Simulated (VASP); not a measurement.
# ScAlN2 in VASP: one cell, several levels of theory

Aim: gap, levels, forces and stress of ScAlN2 as one 4-atom ordering on the wurtzite lattice at fixed geometry. Runs: PBE, LDA, PBEsol. The results are then set beside those of the unnamed code for the same cell. This is a trial cell built on a prototype, not taken from a measured structure, and it needn't be the compound's ground state.

The runs shown are made with VASP 6.6.1. PAW datasets, plane waves. Computed, not measured; no magnetism was allowed, and the structure may never have been made.

## (1) The structure to begin with

The cell comes from an earlier relaxation with r2SCAN in another program.

It is trigonal, P3m1 (No. 156); conventional cell a = 3.322 Å, c = 5.167 Å, 12.35 Å³ an atom. Al has 4 N at 1.88–1.98 Å; Sc has 4 N at 2.02–2.16 Å; N has 1 Al at 1.88 Å and 3 Sc at 2.02 Å; N has 3 Al at 1.98 Å and 1 Sc at 2.16 Å.

As a file:

Space group P3m1 (No. 156). a = 3.322 Å, b = 3.322 Å, c = 5.167 Å, α = 90.00°, β = 90.00°, γ = 120.00°
| atom | site | symmetry | x | y | z |
| --- | --- | --- | --- | --- | --- |
| Al | 1b | 3m. | 0.3333 | 0.6667 | 0.9990 |
| Sc | 1c | 3m. | 0.6667 | 0.3333 | 0.4857 |
| N | 1b | 3m. | 0.3333 | 0.6667 | 0.3621 |
| N | 1c | 3m. | 0.6667 | 0.3333 | 0.9032 |

## (2) PBE at this geometry

INCAR reads:

```
ENCUT = 520.000000
SIGMA = 0.020000
EDIFF = 1.00e-07
GGA = PE
PREC = Accurate
IBRION = -1
ISIF = 2
ISMEAR = -1
NBANDS = 20
NELM = 120
NSW = 0
LASPH = .TRUE.
LCHARG = .FALSE.
LWAVE = .FALSE.
LREAL = .FALSE.
```

KPOINTS reads:

```
KPOINTS created by Atomic Simulation Environment
0
Gamma
12 12 6
0 0 0
```

KPOINTS_OPT reads:

```
special points
6
Reciprocal
0.0000000000 0.0000000000 0.0000000000 1
0.5000000000 0.0000000000 0.0000000000 1
0.3333333333 0.3333333333 0.0000000000 1
0.0000000000 0.0000000000 0.5000000000 1
0.5000000000 0.0000000000 0.5000000000 1
0.3333333333 0.3333333333 0.5000000000 1
```

POSCAR reads:

```
Al Sc N
 1.0000000000000000
     3.3222976033129403    0.0000000000287195    0.0000000000000000
    -1.6611488016813416    2.8771941233868019    0.0000000000000000
     0.0000000000000000    0.0000000000000000    5.1666431348404078
 Al  Sc  N
   1   1   2
Cartesian
 -0.0000000000165811  1.9181294156007747 -0.0051965539837872
  1.6611488016481792  0.9590647078147471  2.5094370649767992
 -0.0000000000165811  1.9181294156007747  1.8706353805453531
  1.6611488016481792  0.9590647078147471  4.6667495944323489
```

Potentials: the recommended PBE PAW datasets, 24 valence electrons in the neutral cell.

The run is started by

```console
$ mpirun -np 1 vasp_std
```

Standard output, without the iteration lines:

```text
POSCAR found type information on POSCAR AlScN
 POSCAR found :  3 types and       4 ions
 LDA part: xc-table for (Slater+PW92), standard interpolation
 POSCAR, INCAR and KPOINTS ok, starting setup
 FFT: planning ... GRIDC
 FFT: planning ... GRID_SOFT
 FFT: planning ... GRID
 WAVECAR not read
 entering main loop
 Start KPOINTS_OPT (optional k-point list driver)
k-point batch [1-6\6]
```

OSZICAR:

```text
N       E                     dE             d eps       ncg     rms          rms(c)
DAV:   1     0.250477912577E+03    0.25048E+03   -0.12073E+04  4000   0.122E+03
DAV:   2    -0.108854874845E+02   -0.26136E+03   -0.25297E+03  4140   0.381E+02
DAV:   3    -0.391426834767E+02   -0.28257E+02   -0.27420E+02  5900   0.120E+02
DAV:   4    -0.400007526126E+02   -0.85807E+00   -0.85599E+00  6076   0.228E+01
DAV:   5    -0.400100217466E+02   -0.92691E-02   -0.92666E-02  4960   0.213E+00    0.191E+01
DAV:   6    -0.324391580982E+02    0.75709E+01   -0.34517E+01  6508   0.485E+01    0.739E+00
DAV:   7    -0.324191342802E+02    0.20024E-01   -0.17369E+00  5908   0.123E+01    0.531E+00
DAV:   8    -0.323849917693E+02    0.34143E-01   -0.20554E-01  6380   0.501E+00    0.592E-01
DAV:   9    -0.323823029563E+02    0.26888E-02   -0.10132E-02  6360   0.119E+00    0.462E-01
DAV:  10    -0.323819570936E+02    0.34586E-03   -0.12491E-02  6392   0.110E+00    0.171E-01
DAV:  11    -0.323817903215E+02    0.16677E-03   -0.94488E-04  5624   0.240E-01    0.691E-02
DAV:  12    -0.323817748289E+02    0.15493E-04   -0.21706E-04  6424   0.152E-01    0.105E-02
DAV:  13    -0.323817765819E+02   -0.17530E-05   -0.10823E-05  5808   0.319E-02    0.481E-03
DAV:  14    -0.323817772019E+02   -0.62003E-06   -0.10251E-06  4480   0.912E-03    0.319E-03
DAV:  15    -0.323817771605E+02    0.41474E-07   -0.49452E-07  5588   0.661E-03
   1 F= -.32381777E+02 E0= -.32381777E+02  d E =-.159526E-10
       N       E                     dE             ncg
DAV:   1     0.393606808722E+04   -0.37042E+04      240
DAV:   2     0.247955800477E+04   -0.14565E+04      240
DAV:   3     0.233691538250E+04   -0.14264E+03      336
DAV:   4     0.233079789707E+04   -0.61175E+01      340
DAV:   5     0.233068802844E+04   -0.10987E+00      308
DAV:   6     0.233068228391E+04   -0.57445E-02      356
DAV:   7     0.233068184343E+04   -0.44048E-03      340
DAV:   8     0.233068184070E+04   -0.27284E-05      312
DAV:   9     0.233068184062E+04   -0.80493E-07      244
```

The lines after F= are the extra pass for the points of KPOINTS_OPT, at fixed density; their E is not a total energy.

Parts of OUTCAR:

```text
k-points           NKPTS =    100   k-points in BZ     NKDIM =    100   number of bands    NBANDS=     20

   NELECT =      24.0000    total number of electrons

   dimension x,y,z NGX =    28 NGY =   28 NGZ =   40
   dimension x,y,z NGXF=    56 NGYF=   56 NGZF=   80

  energy-cutoff  :      520.00
  volume of cell :       49.39
      direct lattice vectors                 reciprocal lattice vectors
     3.322297603  0.000000000  0.000000000     0.300996515  0.173780419  0.000000000
    -1.661148802  2.877194123  0.000000000    -0.000000000  0.347560838  0.000000000
     0.000000000  0.000000000  5.166643135     0.000000000  0.000000000  0.193549269

 k-points in reciprocal lattice and weights: KPOINTS created by Atomic Simulation Env
   0.00000000  0.00000000  0.00000000       0.001
   0.08333333 -0.00000000  0.00000000       0.007
   0.16666667 -0.00000000  0.00000000       0.007
   0.25000000 -0.00000000  0.00000000       0.007
   0.33333333 -0.00000000  0.00000000       0.007
   0.41666667 -0.00000000  0.00000000       0.007
   0.50000000 -0.00000000  0.00000000       0.003
   0.08333333  0.08333333  0.00000000       0.007
[... 92 more k-points ...]

 E-fermi :   4.6027

 k-point     1 :       0.0000    0.0000    0.0000
  band No.  band energies     occupation
      1     -42.5966      2.00000
      2     -21.3782      2.00000
      3     -21.1718      2.00000
      4     -21.1718      2.00000
      5      -9.5120      2.00000
      6      -7.6642      2.00000
      7       0.3199      2.00000
      8       2.7014      2.00000
      9       2.7014      2.00000
     10       3.5756      2.00000
     11       3.5756      2.00000
     12       3.8664      2.00000
     13       7.4575      0.00000
     14       9.2264      0.00000
     15       9.2264      0.00000
     16      10.9123      0.00000
     17      12.1286      0.00000
     18      12.6340      0.00000
     19      12.6340      0.00000
     20      14.2793      0.00000

 k-point     2 :       0.0833   -0.0000    0.0000
  band No.  band energies     occupation
      1     -42.5937      2.00000
      2     -21.3751      2.00000
      3     -21.2017      2.00000
      4     -21.1781      2.00000
      5      -9.4406      2.00000
      6      -7.6334      2.00000
      7       0.3959      2.00000
      8       2.5974      2.00000
      9       2.7475      2.00000
     10       3.1822      2.00000
     11       3.5297      2.00000
     12       3.8839      2.00000
     13       7.8750      0.00000
     14       9.0827      0.00000
     15       9.1941      0.00000
     16      10.7864      0.00000
     17      12.3248      0.00000
     18      12.5522      0.00000
     19      12.6416      0.00000
     20      14.0090      0.00000

 k-point     3 :       0.1667   -0.0000    0.0000
  band No.  band energies     occupation
      1     -42.5856      2.00000
      2     -21.3704      2.00000
      3     -21.2782      2.00000
      4     -21.1949      2.00000
      5      -9.2373      2.00000
      6      -7.5548      2.00000
      7       0.6058      2.00000
      8       2.1695      2.00000
      9       2.5464      2.00000
     10       2.8533      2.00000
     11       3.4298      2.00000
     12       3.9050      2.00000
     13       8.6322      0.00000
     14       8.8420      0.00000
     15       9.1412      0.00000
     16      10.4692      0.00000
     17      12.1177      0.00000
     18      12.6105      0.00000
     19      12.9064      0.00000
     20      13.7419      0.00000

 k-point     4 :       0.2500   -0.0000    0.0000
  band No.  band energies     occupation
      1     -42.5745      2.00000
      2     -21.4157      2.00000
      3     -21.3284      2.00000
      4     -21.2179      2.00000
      5      -8.9347      2.00000
      6      -7.4647      2.00000
      7       0.8397      2.00000
      8       1.3491      2.00000
      9       2.3234      2.00000
     10       2.9008      2.00000
     11       3.3995      2.00000
     12       3.9038      2.00000
     13       8.2800      0.00000
     14       9.1596      0.00000
     15       9.5208      0.00000
     16      10.1681      0.00000
     17      11.7082      0.00000
     18      12.4378      0.00000
     19      12.7211      0.00000
     20      14.5263      0.00000

 k-point     5 :       0.3333   -0.0000    0.0000
  band No.  band energies     occupation
      1     -42.5634      2.00000
      2     -21.5158      2.00000
      3     -21.3211      2.00000
      4     -21.2407      2.00000
      5      -8.5882      2.00000
      6      -7.4058      2.00000
      7       0.3752      2.00000
      8       1.2925      2.00000
      9       2.2646      2.00000
     10       2.8203      2.00000
     11       3.5024      2.00000
     12       3.8911      2.00000
     13       7.9608      0.00000
     14       9.3186      0.00000
     15       9.6269      0.00000
     16      10.0206      0.00000
     17      11.2488      0.00000
     18      12.0802      0.00000
     19      12.7585      0.00000
     20      14.7669      0.00000

 k-point     6 :       0.4167   -0.0000    0.0000
  band No.  band energies     occupation
      1     -42.5553      2.00000
      2     -21.5919      2.00000
      3     -21.3114      2.00000
      4     -21.2574      2.00000
      5      -8.2841      2.00000
      6      -7.4019      2.00000
      7      -0.1704      2.00000
      8       1.4758      2.00000
      9       2.2813      2.00000
     10       2.7265      2.00000
     11       3.6125      2.00000
     12       3.9089      2.00000
     13       7.8509      0.00000
     14       9.3197      0.00000
     15       9.5952      0.00000
     16       9.8525      0.00000
     17      10.9136      0.00000
     18      11.6327      0.00000
     19      12.9319      0.00000
     20      14.7635      0.00000

 k-point     7 :       0.5000   -0.0000    0.0000
  band No.  band energies     occupation
      1     -42.5523      2.00000
      2     -21.6196      2.00000
      3     -21.3075      2.00000
      4     -21.2634      2.00000
      5      -8.1518      2.00000
      6      -7.4182      2.00000
      7      -0.3705      2.00000
      8       1.5475      2.00000
      9       2.2870      2.00000
     10       2.6896      2.00000
     11       3.6547      2.00000
     12       3.9337      2.00000
     13       7.8721      0.00000
     14       9.0860      0.00000
     15       9.7697      0.00000
     16       9.7860      0.00000
     17      10.8033      0.00000
     18      11.3909      0.00000
     19      12.9707      0.00000
     20      14.8300      0.00000

 k-point     8 :       0.0833    0.0833    0.0000
  band No.  band energies     occupation
      1     -42.5881      2.00000
      2     -21.3707      2.00000
      3     -21.2538      2.00000
      4     -21.1910      2.00000
      5      -9.3031      2.00000
      6      -7.5786      2.00000
      7       0.5402      2.00000
      8       2.4241      2.00000
      9       2.5378      2.00000
     10       2.9038      2.00000
     11       3.4266      2.00000
     12       3.9017      2.00000
     13       8.4957      0.00000
     14       8.8978      0.00000
     15       9.1015      0.00000
     16      10.5734      0.00000
     17      12.1622      0.00000
     18      12.6515      0.00000
     19      12.8813      0.00000
     20      13.6961      0.00000

 k-point     9 :       0.1667    0.0833    0.0000
  band No.  band energies     occupation
      1     -42.5786      2.00000
      2     -21.3845      2.00000
      3     -21.3199      2.00000
      4     -21.2146      2.00000
      5      -9.0497      2.00000
      6      -7.4945      2.00000
      7       0.7860      2.00000
      8       1.6932      2.00000
      9       2.2931      2.00000
     10       2.9501      2.00000
     11       3.3072      2.00000
     12       3.9113      2.00000
     13       8.5309      0.00000
     14       8.9736      0.00000
     15       9.4138      0.00000
     16      10.2981      0.00000
     17      11.7503      0.00000
     18      12.5998      0.00000
     19      12.8577      0.00000
     20      14.1502      0.00000

 k-point    10 :       0.2500    0.0833    0.0000
  band No.  band energies     occupation
      1     -42.5675      2.00000
      2     -21.4694      2.00000
      3     -21.3248      2.00000
      4     -21.2419      2.00000
      5      -8.7229      2.00000
      6      -7.4213      2.00000
      7       0.7210      2.00000
      8       1.2392      2.00000
      9       2.1994      2.00000
     10       2.8291      2.00000
     11       3.3667      2.00000
     12       3.9048      2.00000
     13       8.1736      0.00000
     14       9.0407      0.00000
     15       9.8476      0.00000
     16      10.1293      0.00000
     17      11.3290      0.00000
     18      12.3649      0.00000
     19      12.7020      0.00000
     20      14.8134      0.00000

[... the tables of k-points 11 to 100 left out ...]

  Total        0.9664835      0.9664835      0.9662115      0.0000000      0.0000000      0.0000000
  in kB       31.3537059     31.3537059     31.3448804      0.0000000      0.0000000      0.0000000
  external PRESSURE =      31.3507641 kB  Pullay stress =       0.0000000 kB

 POSITION                                       TOTAL-FORCE (eV/Angst)
 -----------------------------------------------------------------------------------
     -0.00000      1.91813      5.16145        -0.000000      0.000000     -0.126910
      1.66115      0.95906      2.50944        -0.000000      0.000000      0.079210
     -0.00000      1.91813      1.87064        -0.000000      0.000000      0.052524
      1.66115      0.95906      4.66675         0.000000     -0.000000     -0.004824
 -----------------------------------------------------------------------------------
    total drift:                                0.000000      0.000000     -0.000246

  FREE ENERGIE OF THE ION-ELECTRON SYSTEM (eV)
  ---------------------------------------------------
  free  energy   TOTEN  =       -32.3817771605 eV

  energy  without entropy=      -32.3817771605  energy(sigma->0) =      -32.38177716
```

Hardware: 1 MPI rank of Intel Xeon Platinum 8488C, shared host.

The levels at the points of KPOINTS_OPT are read from vasprun.xml.

Band energies at the special points (eV, zero at the top of v, the last band that the electrons fill by count):

| point | v−1 | v | c | c+1 |
| --- | --- | --- | --- | --- |
| Γ | -0.62 | -0.33 | 3.26 | 5.03 |
| M | -0.54 | -0.26 | 3.68 | 4.89 |
| K | -1.34 | -0.06 | 3.24 | 5.16 |
| A | -0.61 | -0.61 | 4.85 | 5.36 |
| L | -0.27 | -0.23 | 3.78 | 4.80 |
| H | -0.83 | 0.00 | 3.20 | 4.57 |

PBE gives a direct gap of 3.20 eV at H. Pressure: 3.14 GPa, and the largest force is 0.127 eV/Å, on atom 1 (Al).

(Continued in part 2 of 3.)

Wall-clock times with 4 atoms in the input: LDA single point, 1.9 min; PBE single point, 2 min; PBEsol single point, 2.1 min. They ran on one MPI rank of Intel Xeon Platinum 8488C. This isn't a like-for-like benchmark. The machines were shared with other jobs, which can slow a run.
